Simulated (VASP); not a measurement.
## VASP 6.6.1 run: AlAs

INCAR

```
ISIF = 2
ISMEAR = -1
LCHARG = .FALSE.
EDIFF = 1E-7
IBRION = -1
NBANDS = 11
LWAVE = .FALSE.
LASPH = .TRUE.
GGA = PE
ENCUT = 520
PREC = Accurate
NSW = 0
SIGMA = 0.02
NELM = 74
LREAL = .TRUE.
```

KPOINTS

```
KPOINTS created by Atomic Simulation Environment
0
Gamma
8 8 8
0 0 0
```

POSCAR

```
Al As
 1.0000000000000000
     0.0000000000000000    2.8389246376999999    2.8673138841000001
     2.8389246376999999    0.0000000000000000    2.8673138841000001
     2.8389246376999999    2.8389246376999999    0.0000000000000000
 Al  As
   1   1
Cartesian
  0.0000000000000000  0.0000000000000000  0.0000000000000000
  1.4194623188500000  1.4194623188500000  1.4336569420499998
```

The recommended PBE PAW datasets give the neutral cell 8 valence electrons.

Command

```
mpirun -np 1 vasp_std
```

OSZICAR

```
N       E                     dE             d eps       ncg     rms          rms(c)
DAV:   1     0.141191350202E+02    0.14119E+02   -0.29272E+03  1306   0.539E+02
DAV:   2    -0.856728537928E+01   -0.22686E+02   -0.21319E+02  1669   0.877E+01
DAV:   3    -0.959591929982E+01   -0.10286E+01   -0.10263E+01  1647   0.184E+01
DAV:   4    -0.960392944212E+01   -0.80101E-02   -0.80095E-02  1514   0.193E+00
DAV:   5    -0.960407742370E+01   -0.14798E-03   -0.14798E-03  1587   0.255E-01    0.317E+00
DAV:   6    -0.941638538277E+01    0.18769E+00   -0.33915E-01  1439   0.209E+00    0.183E+00
DAV:   7    -0.938461920782E+01    0.31766E-01   -0.16481E-01  1493   0.159E+00    0.675E-01
DAV:   8    -0.938521128601E+01   -0.59208E-03   -0.11187E-02  1421   0.492E-01    0.110E-01
DAV:   9    -0.938532078786E+01   -0.10950E-03   -0.41600E-04  1586   0.116E-01    0.618E-02
DAV:  10    -0.938545863802E+01   -0.13785E-03   -0.18639E-04  1448   0.727E-02    0.712E-03
DAV:  11    -0.938546227153E+01   -0.36335E-05   -0.20906E-05  1560   0.194E-02    0.572E-03
DAV:  12    -0.938546223046E+01    0.41068E-07   -0.20031E-06  1515   0.690E-03    0.175E-03
DAV:  13    -0.938546243086E+01   -0.20040E-06   -0.20196E-07  1556   0.234E-03    0.147E-03
DAV:  14    -0.938546241739E+01    0.13472E-07   -0.30718E-08   827   0.767E-04
   1 F= -.93854624E+01 E0= -.93854624E+01  d E =-.242863E-10
```

From OUTCAR

```
k-points           NKPTS =     59   k-points in BZ     NKDIM =     59   number of bands    NBANDS=     11

   NELECT =       8.0000    total number of electrons

   dimension x,y,z NGX =    30 NGY =   30 NGZ =   30
   dimension x,y,z NGXF=    60 NGYF=   60 NGZF=   60

  energy-cutoff  :      520.00
  volume of cell :       46.22
      direct lattice vectors                 reciprocal lattice vectors
     0.000000000  2.838924638  2.867313884    -0.176123027  0.176123027  0.174379234
     2.838924638  0.000000000  2.867313884     0.176123027 -0.176123027  0.174379234
     2.838924638  2.838924638  0.000000000     0.176123027  0.176123027 -0.174379234

 k-points in reciprocal lattice and weights: KPOINTS created by Atomic Simulation Env
   0.00000000  0.00000000  0.00000000       0.002
   0.12500000  0.00000000  0.00000000       0.016
   0.25000000  0.00000000  0.00000000       0.016
   0.37500000 -0.00000000  0.00000000       0.016
   0.50000000  0.00000000  0.00000000       0.008
   0.12500000  0.12500000  0.00000000       0.004
   0.25000000  0.12500000  0.00000000       0.016
   0.37500000  0.12500000  0.00000000       0.016
   ...

 E-fermi :   4.1202

 k-point     1 :       0.0000    0.0000    0.0000
  band No.  band energies     occupation
      1      -8.0300      2.00000
      2       3.6967      2.00000
      3       3.7461      2.00000
      4       3.7461      2.00000
      5       5.6397      0.00000
      6       7.9794      0.00000
      7       7.9794      0.00000
      8       7.9956      0.00000
      9      12.4984      0.00000
     10      12.6133      0.00000
     11      12.7936      0.00000

 k-point     2 :       0.1250    0.0000    0.0000
  band No.  band energies     occupation
      1      -7.8808      2.00000
      2       2.3048      2.00000
      3       3.5507      2.00000
      4       3.5924      2.00000
      5       6.4126      0.00000
      6       8.2585      0.00000
      7       8.2590      0.00000
      8       8.3714      0.00000
      9      12.0434      0.00000
     10      12.1800      0.00000
     11      13.2198      0.00000

 k-point     3 :       0.2500    0.0000    0.0000
  band No.  band energies     occupation
      1      -7.4674      2.00000
      2       0.3776      2.00000
      3       3.2290      2.00000
      4       3.2884      2.00000
      5       6.2659      0.00000
      6       8.5879      0.00000
      7       8.6225      0.00000
      8      10.0724      0.00000
      9      11.9846      0.00000
     10      12.0263      0.00000
     11      13.0740      0.00000

 k-point     4 :       0.3750   -0.0000    0.0000
  band No.  band energies     occupation
      1      -6.9351      2.00000
      2      -1.1391      2.00000
      3       2.9716      2.00000
      4       3.0456      2.00000
      5       5.9286      0.00000
      6       8.4722      0.00000
      7       8.5416      0.00000
      8      11.3814      0.00000
      9      13.2519      0.00000
     10      13.2560      0.00000
     11      13.3921      0.00000

 k-point     5 :       0.5000    0.0000    0.0000
  band No.  band energies     occupation
      1      -6.6525      2.00000
      2      -1.7589      2.00000
      3       2.8778      2.00000
      4       2.9573      2.00000
      5       5.8001      0.00000
      6       8.3591      0.00000
      7       8.4347      0.00000
      8      11.4450      0.00000
      9      14.7573      0.00000
     10      15.1593      0.00000
     11      15.2589      0.00000

 ...

  Total        0.4827145      0.4827145      0.3177537      0.0000000      0.0000000      0.0000000
  in kB       16.7335446     16.7335446     11.0150941      0.0000000      0.0000000      0.0000000
  external PRESSURE =      14.8273944 kB  Pullay stress =       0.0000000 kB

 POSITION                                       TOTAL-FORCE (eV/Angst)
 -----------------------------------------------------------------------------------
      0.00000      0.00000      0.00000         0.000000      0.000000      0.000000
      1.41946      1.41946      1.43366        -0.000000     -0.000000     -0.000000
 -----------------------------------------------------------------------------------
    total drift:                               -0.000000     -0.000000     -0.000000

  FREE ENERGIE OF THE ION-ELECTRON SYSTEM (eV)
  ---------------------------------------------------
  free  energy   TOTEN  =        -9.3854624174 eV

  energy  without entropy=       -9.3854624174  energy(sigma->0) =       -9.38546242
```

It converged. Results: gap between bands v and c on the k mesh 1.44 eV; least direct gap on the k mesh 1.89 eV; pressure 1.5 GPa. Band v is the last that the valence electrons fill when counted band by band, and c is the next.

On sound settings PBE gives a gap of 1.44 eV on its mesh and a pressure of 1.3 GPa for the intended cell.

The run took about 34 s on one core of a shared host (Intel Xeon Platinum 8488C) and held 0.17 GiB at most.
